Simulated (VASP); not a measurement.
A run of VASP 6.6.1 is set up as follows.

INCAR

```
SYSTEM = F
PREC = Accurate
ENCUT = 600
EDIFF = 1E-7
ISMEAR = 0
SIGMA = 0.01
LREAL = .FALSE.
LASPH = .TRUE.
NELM = 80
ALGO = Fast
ISIF = 2
LWAVE = .FALSE.
LCHARG = .FALSE.
GGA = PE
IVDW = 12
IBRION = 2
NSW = 30
EDIFFG = -0.005
ISYM = 0
```

File KPOINTS:

```
Automatic mesh
0
G
  1 1 1
  0 0 0
```

POSCAR

```
F
1.0
   12.0000000000      0.0000000000      0.0000000000
    0.0000000000     12.4000000000      0.0000000000
    0.0000000000      0.0000000000     13.0000000000
F
2
Direct
    0.5000000000      0.5000000000      0.4456923077
    0.5000000000      0.5000000000      0.5543076923
```

Potentials or basis: VASP PAW PBE potentials, release 64 (F).

Launch:

```bash
$ cat potpaw_PBE.64/F/POTCAR > POTCAR
$ mpirun -np 1 vasp_std > vasp.out
```

What does it give for the gap between the frontier levels?

3.41 eV.

Predict the dispersion energy per atom.

-0.002 eV.

Final structure:
```xyz
2
Lattice="12.0000 0.0000 0.0000 0.0000 12.4000 0.0000 0.0000 0.0000 13.0000" Properties=species:S:1:pos:R:3 pbc="T T T"
F     6.0000    6.2000    5.7880
F     6.0000    6.2000    7.2120
```

Run time: the PBE+D3(BJ) relaxation behind this (2 atoms in its input) took 6.1 min on one MPI rank of Intel Xeon Platinum 8488C (Sapphire Rapids). The host was shared with other jobs.
